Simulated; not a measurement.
A relaxed cell of Mg₅ZnS₆ is given with its symmetry left out. The cell was found from a structure generator's guess, not taken from experiment.

Method: DFT PBE, scalar-relativistic, plane waves, PAW. Cutoff 420 eV, Γ-centred mesh, Gaussian smearing, no spin polarisation.

```
CELL_PARAMETERS angstrom
3.68453 0.00000 0.00000
0.00000 3.68453 0.00000
0.00000 0.00000 15.62816
ATOMIC_POSITIONS crystal
Mg 0.50000 0.50000 0.16435
Mg 0.00000 0.00000 0.33237
Mg 0.50000 0.50000 0.50000
Mg 0.00000 0.00000 0.66763
Mg 0.50000 0.50000 0.83565
Zn 0.00000 0.00000 0.00000
S 0.00000 0.00000 0.16375
S 0.50000 0.50000 0.33232
S 0.00000 0.00000 0.50000
S 0.50000 0.50000 0.66768
S 0.00000 0.00000 0.83625
S 0.50000 0.50000 0.00000
```

The zero of energy is the elements' standard structures at the same level; no fitted shifts are applied.

(1) Find its symmetry and describe it.

(2) What is its formation energy per atom?

(3) Is it a metal?

Results:

(1) P4/mmm (No. 123), with Mg and Zn ordered on rock salt sites. Conventional cell: a = 3.685 Å, c = 15.628 Å. Mg on a site of symmetry 4mm is surrounded by 6 S at 2.57–2.63 Å; Mg on a second site of symmetry 4mm has 6 S at 2.61–2.64 Å; Zn has 6 S at 2.56–2.61 Å; S on a site of symmetry 4mm is surrounded by 1 Zn at 2.56 Å and 5 Mg at 2.61–2.64 Å; 4 more sites not described.

(2) −1.283 eV/atom.

(3) No, the gap on the 8×8×2 mesh is 1.26 eV.

The last run used an 8×8×2 mesh (in the run's order of axes) for its 12-atom cell and Gaussian smearing of 0.02 eV. Kohn–Sham gaps at this level usually fall short of measured ones. The reference form of S is held partly by dispersion forces, which this level lacks. Symmetry constrained the relaxation, so the result can be a saddle point. Another cell of Mg5ZnS6 relaxed alike, in P31m, lies 47 meV/atom lower, so this cell isn't the stable form at this level.

Wall time of the runs with 12 atoms in the input, where recorded: PBE single point, 10 s; PBE cell relaxation (4 runs), 30 s to 3.7 min each. They ran on one thread of Arm Neoverse N1. Launch command: `dft run input.yaml --threads 1 --pin off --max-ram 2560MiB --backend cpu --events-out ev --progress --plain --runs-dir out`. This isn't a like-for-like benchmark. The hosts were shared, and the program was a development build.
